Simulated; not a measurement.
## Be2Bi: before and after

Theory: DFT PBE, scalar-relativistic, plane waves, PAW. All cells share a 420 eV cutoff and Γ-centred k meshes spaced at most 0.3 Å⁻¹ (0.19 for metals, 2π included).

The start was the cubic Laves (C15) type (Fd-3m, No. 227), relaxed within its symmetry. A cell of 6 atoms (1 times the primitive one) was then disturbed at random, relaxed without symmetry and relaxed once more on a fine mesh. For metals, differences of a few meV/atom aren't resolved. Spin–orbit coupling is left out.

Before:

Space group Fd-3m:1 (No. 227). a = 7.358 Å, b = 7.358 Å, c = 7.358 Å, α = 90.00°, β = 90.00°, γ = 90.00°
```tsv
atom	site	symmetry	x	y	z
Be	16c	.-3m	0.1250	0.1250	0.1250
Bi	8b	-43m	0.0000	0.0000	0.5000
```

After:

```
Be Bi
1.0
     2.16370    1.24921    6.74450
    -2.16370    1.24921    6.74450
     0.00000   -2.49843    6.74450
Be Bi
4 2
Direct
  0.13077 0.13077 0.63130
  0.13077 0.63130 0.13077
  0.05471 0.05471 0.05471
  0.63130 0.13077 0.13077
  0.55221 0.55221 0.55221
  0.74681 0.74681 0.74681
```

Question: Is this a distortion of the same structure or a reconstruction, and what lowers the energy?

Answer: A reconstruction, from Fd-3m (No. 227) to R3m (No. 160). Be–Bi bonds form, at 2.55 Å where the closest pair was 3.05 Å apart; the Bi–Bi bonds of 3.19 Å break; Be–Be bonds form, at 2.16 Å.

Question: What does it gain?

Answer: 380 meV/atom, with the volume going from 16.60 to 18.23 Å³/atom. Against the elements the energy goes from 0.75 to 0.37 eV/atom, so the compound stays hypothetical.

Cost: 4 runs of about 17 core-minutes in all, on Arm Neoverse V2 (shared hosts).